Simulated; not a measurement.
**LaN (zincblende): a single-point run**

Wanted: a converged single-point run for LaN (zincblende), and a check of what comes out. The structure is shown as the input types it.

Method: DFT PBE, scalar-relativistic, plane waves, PAW.

4 further runs of the same task are left out: 1 that didn't finish, 3 set aside as unsound or not needed.

## 1. The system as given

The structure is cubic, space group F-43m (No. 216). Conventional cell: a = 5.613 Å, b = 5.613 Å, c = 5.613 Å, α = 90.00°, β = 90.00°, γ = 90.00°. La (site symmetry -43m) is surrounded by 4 N at 2.43 Å. N (site symmetry -43m) is surrounded by 4 La at 2.43 Å.

As a file:

```
La N
1.0
     0.00000    2.80646    2.80646
     2.80646    0.00000    2.80646
     2.80646    2.80646    0.00000
La N
1 1
Direct
  0.00000 0.00000 0.00000
  0.25000 0.25000 0.25000
```

## 2. The run

input.yaml

```yaml
crystal:
  lattice:
    - [0.0, 2.8064599002, 2.8064599002]
    - [2.8064599002, 0.0, 2.8064599002]
    - [2.8064599002, 2.8064599002, 0.0]
  atoms:
    - { symbol: La, position: [0.0, 0.0, 0.0] }
    - { symbol: "N", position: [0.25, 0.25, 0.25] }
basis:
  ecutwfc: 420
  ecutrho_ratio: 4
kpoints:
  mp_grid: { grid: [10, 10, 10] }
hamiltonian:
  xc: pbe
scf:
  occupations: { method: gaussian, width: 0.05 }
  max_iter: 100
output:
  forces: true
  stress: true
magnetization:
  spin_polarized: true
  initial_magnetization: 15
```

Command:

```sh
$ dft run input.yaml --threads 2 --pin off --max-ram 2662MiB --backend cpu --events-out ev --progress --plain --runs-dir out
```

What happens when this is run?

The program finished normally, with warnings (given moment on shells, seeded moment not kept). Its log warns: «where an SCF of this run starts from atoms to list the orders of its open shells, La (site 0, from 0) starts with 0.13 μB on its 4f shell and 0.87 μB on its 5d shell ...»

The suspect setting: magnetization.spin_polarized is true; magnetization.initial_magnetization is 15. What could go wrong: unrealistic starting moment. The run ends with a total moment of 0.00 μB. It still converged here, which does not make the setting sound.

To check: delete magnetization.spin_polarized and magnetization.initial_magnetization (the default then holds).

Of two timed runs behind this (inputs of 2 atoms), the shorter took 2.3 s of wall time and the longer 11 s, on 2 threads of Arm Neoverse N1. Of these: PBE single point, 2.3 s. The hosts were shared, and the program was a development build.
